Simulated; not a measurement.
A trial cell of NiGe₃, before relaxation:

```xyz
8
Lattice="3.0240 0.0000 0.0000 -1.5120 2.6189 0.0000 0.0000 0.0000 14.5501" Properties=species:S:1:pos:R:3 pbc="T T T"
Ni    0.0000    0.0000    0.0000
Ni    0.0000    0.0000    7.2751
Ge    0.0000    1.7459    1.2933
Ge    1.5120    0.8730    8.5684
Ge    0.0000    1.7459    5.9817
Ge    1.5120    0.8730   13.2568
Ge    0.0000    1.7459   10.9126
Ge    1.5120    0.8730    3.6375
```

These are results of DFT PBE, scalar-relativistic, plane waves, PAW, not measurements. Cutoff 420 eV, Gaussian smearing, Γ-centred meshes. Cell and atoms relax first on a coarse mesh, the cell is then made exact in the group found at 0.06 to 0.08 Å, and last on a converged mesh; the steps can't lower the symmetry of their start. Collinear spin, starting moments Ni 2.0 (×2) μB; the moments died out early, so the last step has no spin.

A guess keeps its type if space group and coordination stay and the shape of the cell changes little (axis ratios within about 15 %, angles within 6°); the volume may change.

Q: Does it keep its structure type, or change into something else?

A: It keeps its type. The symmetry stays P6_3/mmc (No. 194). The volume per atom grows by 15.0 %, from 14.4 to 16.6 Å³. The shortest distance goes from 2.17 Å (Ni–Ge) to 2.44 Å (Ni–Ge). The ratio c/a of the conventional cell changes by a factor of 1.02. Counting neighbours within 15 % of an atom's shortest distance, the start has Ge 3/12, Ni 6 and the end Ge 3/12, Ni 6.

The zero of energy is the elements' standard structures at the same level; no fitted shifts are applied.

Q: At what energy does it end?

A: +0.10 eV/atom. It can't be a ground state, since the elements alone are lower.

The last run used a 12×12×2 mesh (in the run's order of axes) for its 8-atom cell and Gaussian smearing of 0.10 eV. Trial moments died out on the coarse mesh, so the last step has no spin; another magnetic start might hold. A later test with randomly moved atoms came back to the same energy, though modes that don't fit the test's cell weren't probed. Another cell of the same search, in P4/mmm, lies 89 meV/atom lower, so this cell isn't the stable form at this level.

In counts of neighbours, a slash parts the counts of unlike sites.

Cost: 3 of the runs behind this (PBE cell relaxation; inputs of 4 to 8 atoms) took 91 s to 1.8 min of wall time each, on one thread of Intel Xeon Platinum 8259CL (Skylake/Cascade Lake). Launch command: `dft run input.yaml --threads 1 --pin off --max-ram 2560MiB --backend cpu --events-out ev --progress --plain --runs-dir out`. The hosts were shared, and the program was a development build.
